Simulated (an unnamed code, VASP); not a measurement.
# PtSe2: VASP beside the unnamed code

File INCAR:

```
PREC     = Accurate       # precision mode
ENCUT    = 600            # plane-wave cutoff, eV
EDIFF    = 1E-6           # SCF threshold, eV
ISMEAR   = 0              # smearing method
SIGMA    = 0.1            # smearing width, eV
LREAL    = False          # projectors in reciprocal space
LASPH    = True           # aspherical terms in the spheres
NELM     = 100            # most SCF steps
ALGO     = Normal         # electronic algorithm
ISIF     = 3              # what is computed and relaxed
LWAVE    = False          # write WAVECAR
LCHARG   = False          # write CHGCAR
GGA      = PE             # functional
IBRION   = 2              # ionic algorithm
NSW      = 90             # ionic steps
EDIFFG   = -0.04          # ionic threshold
```

KPOINTS

```
regular mesh
0
Gamma
  4 4 4
```

Contents of POSCAR:

```
PtSe2
1.0
   -3.4806046260      3.4806046260      2.8972593184
    3.4806046260     -3.4806046260      2.8972593184
    3.4806046260      3.4806046260     -2.8972593184
Pt Se
2 4
Direct
    0.2500000000      0.2500000000      0.0000000000
    0.7500000000      0.7500000000      0.0000000000
    0.6670000000      0.1670000000      0.8340000000
    0.1670000000      0.3330000000      0.5000000000
    0.3330000000      0.8330000000      0.1660000000
    0.8330000000      0.6670000000      0.5000000000
```

Input for the unnamed code:

```yaml
crystal:
  lattice:
    - [-3.480604626, 3.480604626, 2.8972593184]
    - [3.480604626, -3.480604626, 2.8972593184]
    - [3.480604626, 3.480604626, -2.8972593184]
  atoms:
    - { symbol: Pt, position: [0.25, 0.25, 0.0] }
    - { symbol: Pt, position: [0.75, 0.75, 0.0] }
    - { symbol: Se, position: [0.667, 0.167, 0.834] }
    - { symbol: Se, position: [0.167, 0.333, 0.5] }
    - { symbol: Se, position: [0.333, 0.833, 0.166] }
    - { symbol: Se, position: [0.833, 0.667, 0.5] }
basis:
  ecutwfc: 420
kpoints:
  mp_grid: { grid: [4, 4, 4] }
hamiltonian:
  xc: pbe
scf:
  occupations: { method: gaussian, width: 0.1 }
  lower_state_search: "off"
output:
  forces: true
  stress: true
  eigenvalues: true
relax:
  adjacent_minimum: "off"
  f_tol: 0.04
  max_steps: 70
  cell: { stress_tol: 0.4 }
```

Alike in both runs: task relaxation of cell and atoms; functional PBE; k mesh 4 × 4 × 4; occupations gaussian, width 0.1 eV; no spin polarisation.

|  | VASP | unnamed code |
| --- | --- | --- |
| version | VASP 6.6.1 | unnamed code |
| potentials or method | VASP PAW PBE potentials, release 64 (Pt, Se) | scalar-relativistic, plane waves, PAW |
| plane-wave cutoff (eV) | 600 | 420 |
| valence electrons in the cell | 44 | 100 |

The unnamed code gave:

```
gap on the k mesh at the Fermi level, each at its own relaxed structure (eV) : none
relaxed volume (Å³/atom)                                                     : 19.49
relaxed cell length with the largest relative difference (Å)                 : 5.356
energy change over the relaxation (meV/atom)                                 : -326
```

Task: What did VASP give for the same quantities?

Result: gap on the k mesh at the Fermi level, each at its own relaxed structure (eV): none; relaxed volume (Å³/atom): 19.52; relaxed cell length with the largest relative difference (Å): 5.360; energy change over the relaxation (meV/atom): -327.

A gap of «none» marks a metal or a gap that the smearing closes. The two sets of potentials don't hold the same shells in valence.

Caveats: the volume moved by over 15 %. The runs have no spin-orbit coupling, so splittings on Pt are missing.
